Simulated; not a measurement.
The calculation used an electronic-structure code, DFT PBE, scalar-relativistic, plane waves, PAW. Cutoff 420 eV, Γ-centred meshes of about 0.25 Å⁻¹ or finer for metals and 0.3 Å⁻¹ for insulators (2π included), Gaussian smearing. No spin polarisation.

A search over trial structures of Be₂SeO₄ gave this relaxed cell.

Space group P1 (No. 1). a = 2.972 Å, b = 4.432 Å, c = 6.668 Å, α = 96.34°, β = 100.16°, γ = 93.32°
```csv
atom,site,symmetry,x,y,z
Be,1a,1,0.2950,0.6091,0.6594
Be,1a,1,0.6482,0.4862,0.3217
Se,1a,1,0.1467,0.9157,0.0752
O,1a,1,0.1205,0.6076,0.2242
O,1a,1,0.7556,0.5671,0.5646
O,1a,1,0.4302,0.7015,0.8997
O,1a,1,0.6037,0.1129,0.2552
```

Question: Is it a true minimum?

Answer: As far as tested, yes. The phonons at Γ show no imaginary mode. After random moves of the atoms it relaxes back. Other q points weren't tested. The optical modes at Γ run from 90 to 931 cm⁻¹ without the long-range field that lifts LO modes in polar insulators. Be on its first site has 3 O at 1.58–1.62 Å; around Be on its second site lie 4 O at 1.59–1.73 Å; Se is surrounded by 3 O at 1.76–1.78 Å; O on its first site is surrounded by 2 Be at 1.73 Å and 1 Se at 1.78 Å; 3 more sites not described.

Wall times, where recorded: PBE cell relaxation (7 atoms), 7.3 min on one thread; PBE phonon run, 7.7 min on 3 threads. They ran on Arm Neoverse N1. Each time covers all that its run computed. The hosts were shared, and the program was a development build.
